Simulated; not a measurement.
Level of theory: DFT PBE, scalar-relativistic, plane waves, PAW. Cutoff 420 eV, Γ-centred meshes of about 0.25 Å⁻¹ or finer for metals and 0.3 Å⁻¹ for insulators (2π included), Gaussian smearing. Collinear spin where magnetic atoms keep a moment.

These relaxed cells of TiGeRu4 both derive from the bcc lattice, more or less distorted, and differ in how Ti, Ge and Ru are arranged on its sites.

Cell 1. (no moments)

Space group P6/mmm (No. 191). a = 4.330 Å, b = 4.330 Å, c = 5.416 Å, α = 90.00°, β = 90.00°, γ = 120.00°
```
atom  site  symmetry       x       y       z
  Ti    1b     6/mmm  0.0000  0.0000  0.5000
  Ge    1a     6/mmm  0.0000  0.0000  0.0000
  Ru    4h       3m. 0.3333  0.6667  0.7639
```

Cell 2. (no moments)

Space group Pmma (No. 51). a = 6.121 Å, b = 2.954 Å, c = 9.467 Å, α = 90.00°, β = 90.00°, γ = 90.00°
```tsv
atom	site	symmetry	x	y	z
Ti	2f	mm2	0.2500	0.5000	0.4685
Ge	2a	.2/m.	0.5000	0.0000	0.0000
Ru	4i	.m.	0.4640	0.0000	0.6584
Ru	2f	mm2	0.7500	0.5000	0.8358
Ru	2f	mm2	0.2500	0.5000	0.8547
```

Q: Which of the two orders is favoured, and by what margin per atom?

A: Cell 2 (Pmma) is lower; cell 1 (P6/mmm) lies 64 meV/atom higher. Cell 2, 14.3 Å³/atom, no gap on its mesh: Ti has 8 Ru at 2.59–2.67 Å, 1 Ru at 2.88 Å and 4 Ti at 2.95–3.12 Å; Ge is surrounded by 8 Ru at 2.53–2.63 Å, 4 Ge at 2.95–3.06 Å and 2 Ru at 3.24 Å; Ru on a site of symmetry m is surrounded by 4 Ti at 2.59–2.67 Å, 8 Ru at 2.62–3.03 Å and 1 Ge at 3.24 Å; around Ru on a site of symmetry mm2 lie 4 Ge at 2.63 Å, 9 Ru at 2.84–3.07 Å and 1 Ti at 2.88 Å; 1 more site not described. Cell 1, 14.7 Å³/atom, no gap on its mesh: Ti has 2 Ge at 2.71 Å and 12 Ru at 2.88 Å; Ge is surrounded by 2 Ti at 2.71 Å and 12 Ru at 2.81 Å; around Ru lie 4 Ru at 2.50–2.56 Å, 3 Ge at 2.81 Å, 1 Ru at 2.86 Å and 3 Ti at 2.88 Å.

Trial moments fell under 0.15 μB along the way in P6/mmm; another start might hold them. Cells relaxed within their symmetry can be saddle points. Other orderings may lie lower.

Wall times, where recorded: PBE single point (6 atoms), 27 s on one thread; PBE cell relaxation (2 runs, 6 to 12 atoms), 1.9 to 2.2 min each on 1 to 4 threads. They ran on Arm Neoverse V2. Launch command of the longest: `dft run input.yaml --threads 4 --pin off --max-ram 10240MiB --backend cpu --events-out ev --progress --plain --runs-dir out`. This isn't a like-for-like benchmark. The hosts were shared, and the program was a development build.
